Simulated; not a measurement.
All numbers below come from DFT PBE, scalar-relativistic, plane waves, PAW. All cells share a 420 eV cutoff and Γ-centred k meshes spaced at most about 0.3 Å⁻¹ (about 0.25 or finer for metals, 2π included). No spin polarisation.

Temperature and zero-point effects are left out.

Two relaxed structures of La3YO2:

A.

```
La Y O
1.0
     3.49976    0.00000    0.00000
     0.00000    3.49976    0.00000
     0.00000    0.00000   10.94036
La Y O
3 1 2
Direct
  0.50000 0.50000 0.24868
  0.50000 0.50000 0.75132
  0.00000 0.00000 0.50000
  0.00000 0.00000 0.00000
  0.50000 0.50000 0.00000
  0.50000 0.50000 0.50000
```

B.

```
La Y O
1.0
     4.94490    0.00000    0.00000
     0.00000    4.94490    0.00000
     0.00000    0.00000    5.48519
La Y O
3 1 2
Direct
  0.50000 0.00000 0.00000
  0.00000 0.50000 0.00000
  0.50000 0.50000 0.50000
  0.00000 0.00000 0.50000
  0.50000 0.00000 0.50000
  0.00000 0.50000 0.50000
```

Task: Which arrangement of the elements on these sites is preferred, and by what margin?

Result: They are level within the accuracy (1 meV/atom apart, with B the lower in these runs). The two share one framework of sites and differ in which element sits where. A has space group P4/mmm (No. 123), 22.3 Å³/atom and no gap on its mesh; B has space group P4/mmm (No. 123), 22.4 Å³/atom and no gap. Counting O atoms around La and Y (those within 1.25 times the shortest such distance or 1.15 times the sum of covalent radii, 1.27 where that leaves under three; a slash parts the counts of unlike sites), A and B both have La 2/4, Y 4. In A, La on a site of symmetry 4mm has 2 O at 2.72–2.75 Å, 8 La at 3.50–3.70 Å and 4 Y at 3.68 Å; Y is surrounded by 4 O at 2.47 Å, 4 Y at 3.50 Å and 8 La at 3.68 Å; O on its first site has 4 Y at 2.47 Å and 2 La at 2.72 Å; 2 more sites not described. In B, La on a site of symmetry mmm has 2 O at 2.74 Å, 8 La at 3.50–3.69 Å and 4 Y at 3.69 Å; Y is surrounded by 4 O at 2.47 Å and 12 La at 3.50–3.69 Å; around O lie 2 La at 2.47 Å, 2 Y at 2.47 Å and 2 La at 2.74 Å; 1 more site not described. Both come from invented guesses.

The k mesh leaves some 4 meV/atom of noise in the energy of each metallic cell.
